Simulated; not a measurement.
# RbCoF3: two electronic states of one cell

Aim: solve RbCoF3 (derived from a known structure by exchanging atoms) from each of its saved states, at one geometry and mesh, and see which is lowest and how they differ.

All numbers below are computed with an electronic-structure code (DFT, PBE, with U_eff = 1.36 eV on Co d, plane waves, PAW).

### 1 Geometry

Cell: a = 4.048 Å, b = 4.119 Å, c = 4.074 Å, α = 89.40°, β = 90.29°, γ = 90.45°. First neighbours, in Å: Rb1: 12 F at 2.59 to 3.18; F2: 2 Co at 1.94 to 2.21, 1 Rb at 2.59; F3: 2 Co at 2.06 to 2.14, 3 Rb at 2.72 to 2.90; F4: 1 Co at 1.72; Co5: 5 F at 1.72 to 2.21.

Its coordinates follow in the input file.

The states: A, Co5 up (collinear spin); B, Co5 up (collinear spin). Each run reads its own saved solution as saved_state.

### 2 Run from state A

Input file input.yaml:

```yaml
crystal:
  lattice:
    - [4.047781, -0.015915, -0.010214]
    - [-0.015915, 4.118681, 0.021257]
    - [-0.010214, 0.021257, 4.074251]
  atoms:
    - { symbol: Rb, position: [0.981367, 0.983388, 0.005975] }
    - { symbol: F, position: [0.966707, 0.543986, 0.464401] }
    - { symbol: F, position: [0.507708, 0.040068, 0.473993] }
    - { symbol: F, position: [0.491543, 0.525501, 0.996306] }
    - { symbol: Co, position: [0.500699, 0.528086, 0.574651], spin: 0.13 }
kpoints:
  mp_grid: { grid: [5, 5, 5], shift: [0.0, 0.0, 0.0] }
magnetization:
  spin_polarized: true
scf:
  occupations: { method: tetrahedron }
  lower_state_search: "off"
  max_iter: 200
hamiltonian:
  pseudopotentials: { kind: paw }
  xc: pbe
  hubbard:
    projectors: all-electron-ortho-atomic
    sites: [{ species: Co, l: d, u_eff: 1.36 }]
basis:
  ecutwfc: 420
  fft_grid_basis: typed
output:
  forces: true
  stress: true
  eigenvalues: true
  populations: true
  elf: true
  write_potential: true
  volumetric_format: npy
  dos:
    e_range: [-12, 8]
    de: 0.05
    projected: { site_lists: { Co: [Co], F: [F], Rb: [Rb] } }
checkpoint:
  read: saved_state
```

What it wrote (excerpt; [...] marks lines left out):

```text
Warning: output.forces, output.stress, relax.cell or npt_langevin: where a Kohn–Sham band that disperses or a degenerate level is filled in part under the method tetrahedron, the forces or the stress that this run publishes need not agree with its energy (scf.occupations.method in the [...]
Warning: checkpoint.read: basis.xc_grid differs: saved 1, current 2 (points along each axis for each point of the dense box; where the key is left out runs that use forces, runs that use the stress, dielectric runs by a finite field, finite-displacement phonons, runs of [...]
Warning: RAYON_NUM_THREADS=1 ignored (pool sized by the plan → 1); use --threads N
Rb: projections on atomic orbitals take those of the free atom [Ar 3d10] 4s2 4p6 5s1, of charge +0.00 (hamiltonian.pseudopotentials.projection_atoms); the dataset's partial waves leave at most 2.5e-6 of an orbital's norm unspanned inside its sphere
F: projections on atomic orbitals take those of the free atom [He] 2s2 2p5, of charge +0.00 (hamiltonian.pseudopotentials.projection_atoms); the dataset's partial waves leave at most 1.6e-8 of an orbital's norm unspanned inside its sphere
Co: projections on atomic orbitals take those of the free atom [Ne] 3s2 3p6 3d7 4s2, of charge +0.00 (hamiltonian.pseudopotentials.projection_atoms); the dataset's partial waves leave at most 1.4e-6 of an orbital's norm unspanned inside its sphere
band count auto-derived: 30 (N_el = 47.0; filled up to band 24; 29 by the electrons, moments and atoms)
[...]
Pseudopotentials: kind: paw
Pseudopotential: Rb, paw, valence charge 9, recommended cutoff 420 eV (normal), Rb.paw
Pseudopotential: F, paw, valence charge 7, recommended cutoff 420 eV (normal), F.paw
[...]
SCF iter  11: F=-10819.202286 eV  HF=-10819.202286 eV  |F-HF|=1.31e-8  |Δ(HF+E_count)|=   4.05e-8  Δρ=4.33e-6 (↑4.33e-6 ↓4.30e-6)  dr2=6.68e-9  dr2_m=6.81e-9  M=1.000 μB ∫|m|=1.458 μB  ethr=1.62e-11  ⟨swp⟩=5.9  Hψ=24366  notcnv=0
[...]
this state was not tested for a lower state beside it, because cold or Methfessel-Paxton smearing, or corrected tetrahedra, fill the levels in a way that the test cannot read (fill_not_monotonic; see scf.lower_state_search)
SCF converged after 11 iterations
Magnetization: 1.0000 μB (24.0000 up, 23.0000 down)
Absolute magnetization: 1.7094 μB (∫|ρ↑−ρ↓|, with the PAW one-centre terms)
Spin contamination: 0.7405 ħ² per cell (⟨S²⟩ above its minimum at these occupations)
Per-site moments (μB) at R_I (Å): [(0.00010966291071952149, 1.0674644647928504), (0.03760570162783791, 0.8009600241413749), (0.027278834740879526, 0.8481226100033595), (-0.008991467830479046, 0.7088666355425112), (0.8078503081327804, 0.7088666355425112)]
Free energy (F): -10819.202286 eV
[...]
E sigma→0 (E₀):  -10819.202286 eV
Fermi energy:    7.230253 eV
[...]
--- Forces (eV/Å), atoms counted from 1 ---
  atom   1  Rb     0.27307531     0.76265272    -0.12373933
  atom   2  F      0.95908367    -0.34296056     0.56964425
  atom   3  F     -0.35436696    -0.19917476     0.73129849
  atom   4  F     -0.35621934    -0.12274129     3.20451229
  atom   5  Co    -0.52157222    -0.09776796    -4.38165317
[...]
--- Stress (GPa, compression-positive) ---
        8.052837       0.555364      -1.112395
        0.555548       5.265062      -0.836626
       -1.112151      -0.837036      17.562862
  P = ⅓ Tr σ = 10.2936 GPa (102.936 kbar)
--- Band table (eV; the first three rows and the last of 126) ---
[...]
Occupation matrices written to <dir>
--- Löwdin populations: 5 sites ---
  site symbol       q [e]    m [muB]
     0     Rb      8.1631     0.0000
     1      F      7.6513     0.0518
     2      F      7.6529     0.0336
     3      F      7.5826    -0.0125
     4     Co     15.7785     0.9233
  spilling = 0.003652 (of n_electrons = 47.000000)
```

It took 21 s on 1 thread of an x86-64 CPU, shared host; peak memory 0.58 GiB.

### 3 State A: levels and charges

Counts of states in windows (eV from the Fermi level; tetrahedra), total and projected:

| from | to | total | up | down | Co d | F p |
| --- | --- | --- | --- | --- | --- | --- |
| -8.0 | -7.0 | 0.28 | 0.18 | 0.10 | 0.03 | 0.22 |
| -7.0 | -6.0 | 1.72 | 0.82 | 0.90 | 0.17 | 1.41 |
| -6.0 | -5.0 | 5.05 | 2.81 | 2.25 | 0.71 | 4.05 |
| -5.0 | -4.0 | 4.93 | 2.23 | 2.69 | 0.53 | 4.16 |
| -4.0 | -3.0 | 6.02 | 2.96 | 3.06 | 0.17 | 5.67 |
| -3.0 | -2.0 | 0.00 | 0.00 | 0.00 | 0.00 | 0.00 |
| -2.0 | -1.0 | 2.15 | 1.79 | 0.36 | 1.71 | 0.40 |
| -1.0 | 0.0 | 4.83 | 2.19 | 2.64 | 3.96 | 0.81 |
| 0.0 | 1.0 | 0.35 | 0.35 | 0.00 | 0.29 | 0.05 |
| 1.0 | 2.0 | 1.31 | 0.67 | 0.64 | 1.09 | 0.18 |
| 2.0 | 3.0 | 1.29 | 0.00 | 1.29 | 1.10 | 0.15 |
| 3.0 | 4.0 | 0.07 | 0.00 | 0.07 | 0.06 | 0.01 |

On the mesh the valence top lies at 0.00 eV and the conduction bottom at 0.72 eV on this scale.

By element, from the tables in the log (a charge is positive for electrons lost): Löwdin charges also hold the electrons that the projection spills.

```
element  atoms  Löwdin charge (e)  sphere moment, size (μB)
     Rb      1              +0.84                      0.00
      F      3     -0.65 to -0.58              0.01 to 0.04
     Co      1              +1.22                      0.81
```

Löwdin charges rest on a small set of atomic orbitals that misses 0.4 % of the electrons, so they need not add up to the cell's charge and can differ from Bader's even in sign.

Eigenvalues of the corrected shells' occupation matrices:

```csv
atom,shell,spin,eigenvalues
Co5,d,up,0.18 0.99 0.99 1.00 1.00
Co5,d,down,0.11 0.14 0.99 0.99 1.00
```

The main site moments: Co5 up.

### 4 Run from state B

input.yaml: that of step 2 with these lines changed.

```diff
@@ -10,3 +10,3 @@
     - { symbol: F, position: [0.491543, 0.525501, 0.996306] }
-    - { symbol: Co, position: [0.500699, 0.528086, 0.574651], spin: 0.13 }
+    - { symbol: Co, position: [0.500699, 0.528086, 0.574651] }
 kpoints:
```

What it wrote (excerpt; [...] marks lines left out):

```text
Warning: output.forces, output.stress, relax.cell or npt_langevin: where a Kohn–Sham band that disperses or a degenerate level is filled in part under the method tetrahedron, the forces or the stress that this run publishes need not agree with its energy (scf.occupations.method in the [...]
Warning: checkpoint.read: basis.xc_grid differs: saved 1, current 2 (points along each axis for each point of the dense box; where the key is left out runs that use forces, runs that use the stress, dielectric runs by a finite field, finite-displacement phonons, runs of [...]
Warning: RAYON_NUM_THREADS=1 ignored (pool sized by the plan → 1); use --threads N
Rb: projections on atomic orbitals take those of the free atom [Ar 3d10] 4s2 4p6 5s1, of charge +0.00 (hamiltonian.pseudopotentials.projection_atoms); the dataset's partial waves leave at most 2.5e-6 of an orbital's norm unspanned inside its sphere
F: projections on atomic orbitals take those of the free atom [He] 2s2 2p5, of charge +0.00 (hamiltonian.pseudopotentials.projection_atoms); the dataset's partial waves leave at most 1.6e-8 of an orbital's norm unspanned inside its sphere
[...]
Spin contamination: 0.0030 ħ² per cell (⟨S²⟩ above its minimum at these occupations)
Per-site moments (μB) at R_I (Å): [(-2.402871726793367e-5, 1.0674644647928504), (0.07550242523235084, 0.8009600241413749), (0.07237365459276288, 0.8481226100033595), (0.09124097890141296, 0.7088666355425112), (2.3375343052256605, 0.7088666355425112)]
Free energy (F): -10819.940992 eV
[...]
E sigma→0 (E₀):  -10819.940992 eV
Fermi energy:    7.338511 eV
[...]
--- Forces (eV/Å), atoms counted from 1 ---
  atom   1  Rb     0.27766284     0.74806288    -0.09504420
  atom   2  F      1.06051014    -0.30057187     0.49160953
  atom   3  F     -0.37181696    -0.20090767     0.46745852
  atom   4  F     -0.34912936    -0.08891918     3.88644890
  atom   5  Co    -0.61723213    -0.15764023    -4.75045724
[...]
--- Stress (GPa, compression-positive) ---
        8.859503       0.542640      -1.027025
        0.542240       6.782607      -0.787675
       -1.026727      -0.788330      22.678273
  P = ⅓ Tr σ = 12.7735 GPa (127.735 kbar)
--- Band table (eV; the first three rows and the last of 126) ---
[...]
Occupation matrices written to <dir>
--- Löwdin populations: 5 sites ---
  site symbol       q [e]    m [muB]
     0     Rb      8.1654     0.0006
     1      F      7.6676     0.0935
     2      F      7.6773     0.0846
     3      F      7.6249     0.1319
     4     Co     15.6814     2.6771
  spilling = 0.003901 (of n_electrons = 47.000000)
```

Wall time 18 s (1 thread of an x86-64 CPU, shared host); peak memory 0.59 GiB.

### 5 What state B looks like

Counts of states in windows (eV from the Fermi level; tetrahedra), total and projected:

```csv
from,to,total,up,down,Co d,F p
-8.0,-7.0,0.48,0.48,0.00,0.10,0.34
-7.0,-6.0,2.08,1.20,0.88,0.33,1.58
-6.0,-5.0,4.85,2.86,1.99,0.84,3.75
-5.0,-4.0,5.09,2.12,2.97,0.61,4.23
-4.0,-3.0,5.50,2.34,3.16,0.18,5.16
-3.0,-2.0,1.44,1.44,0.00,0.96,0.45
-2.0,-1.0,2.93,2.93,0.00,2.08,0.80
-1.0,0.0,2.61,0.63,1.98,2.09,0.50
0.0,1.0,0.02,0.00,0.02,0.02,0.00
1.0,2.0,1.00,0.00,1.00,0.92,0.07
2.0,3.0,1.62,0.00,1.62,1.38,0.16
3.0,4.0,0.40,0.01,0.38,0.31,0.06
4.0,5.0,0.19,0.12,0.07,0.00,0.01
```

On the mesh the valence top lies at 0.00 eV and the conduction bottom at 1.48 eV on this scale.

Gathered by element (positive charge: electrons given up): Löwdin charges also hold the electrons that the projection spills.

```
element  atoms  Löwdin charge (e)  sphere moment, size (μB)
     Rb      1              +0.84                      0.00
      F      3     -0.68 to -0.62              0.07 to 0.09
     Co      1              +1.32                      2.34
```

Löwdin charges rest on a small set of atomic orbitals that misses 0.4 % of the electrons, so they need not add up to the cell's charge and can differ from Bader's even in sign.

Eigenvalues of the corrected shells' occupation matrices:

| atom | shell | spin | eigenvalues |
| --- | --- | --- | --- |
| Co5 | d | up | 0.99 1.00 1.00 1.00 1.00 |
| Co5 | d | down | 0.07 0.11 0.13 0.99 0.99 |

The main site moments: Co5 up.

### 6 Comparison

```
state  free energy (meV/atom)  largest site moment (μB)  size of the net moment (μB/cell)  gap (eV)  pressure (GPa)  largest force (eV/Å)  SCF cycles
    A                   147.7                      0.81                              1.00      0.72            10.3                  4.41          11
    B                     0.0                      2.34                              3.00      1.48            12.8                  4.79           9
```

**Reading.** State B lies lowest, 147.7 meV per atom under state A. The atoms are far from rest (forces to 4.8 eV/Å), so order and character hold for this geometry alone. At the same volume their pressures differ by 2.5 GPa, the state with the larger moments having the higher pressure, so it wants the larger volume. Every run converged, so convergence alone does not show that a state is the lowest.

Keep in mind: empty levels are not fully converged; gaps of Fe, Co and Ni magnets can come out low on these datasets; forces and stress under tetrahedra may miss the slope of the energy.
